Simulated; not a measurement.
The elements of this relaxed trial crystal are hidden behind letters.

```
lattice vectors (Å)
   3.4696    0.0000    0.0000
  -1.7348    3.0048    0.0000
   0.0000    0.0000   10.4461
fractional positions
X 0.3333 0.6667 0.1331
X 0.6667 0.3333 0.8669
Z 0.3333 0.6667 0.5846
Z 0.6667 0.3333 0.4154
Q 0.3333 0.6667 0.7489
Q 0.6667 0.3333 0.2511
Q 0.0000 0.0000 0.0000
```

Theory: DFT PBE, scalar-relativistic, plane waves, PAW. Settings of the last relaxation (7-atom cell): 420 eV, 12×12×4 k points, Gaussian smearing of 0.10 eV, no spin polarisation.

| Item | Value |
| --- | --- |
| Space group | P-3m1 (No. 164) |
| Conventional cell | a = 3.470 Å, c = 10.446 Å |
| Volume per atom | 15.56 Å³ |
| Density | 2.78 g/cm³ |
| Energy over the elements | −2.21 eV/atom |
| Gap on the 12×12×4 mesh of the 7-atom cell | 0 eV (a metal) |

Energies are uncorrected and count from the elements' standard states at the same level.

Problem. X is an s-block element of period 4, Z is a p-block element of period 3 and Q is a p-block element of period 2. Which elements are they?

Solution. X = Ca, Z = Al, Q = O, so the formula is Ca2Al2O3. Density times volume gives a mean mass of 2.78 × 15.56/1.6605 = 26.1 u per atom, and this set has 26.0 u. Ca has 6 O at 2.35–2.44 Å; around Al lies 1 O at 1.72 Å; O on a site of symmetry 3m is surrounded by 1 Al at 1.72 Å and 3 Ca at 2.35 Å; 1 more site not described. Other sets within the hints have nearly the same mass, so mass alone doesn't settle it; this one was computed.

A structure relaxed within its symmetry needn't be a true minimum. Another cell of the same search, in I2_13, lies 55 meV/atom lower, so this cell isn't the stable form at this level.

Wall time of the runs, where recorded: PBE single point (2 runs, 7 atoms), 5.5 to 6 s each; PBE cell relaxation (4 runs, 7 to 14 atoms), 9.4 to 51 s each. They ran on one thread of Intel Xeon 6975P-C (Granite Rapids). Launch command: `dft run input.yaml --threads 1 --pin off --max-ram 2560MiB --backend cpu --events-out ev --progress --plain --runs-dir out`. This isn't a like-for-like benchmark. The hosts were shared with other jobs. The program was a development build.
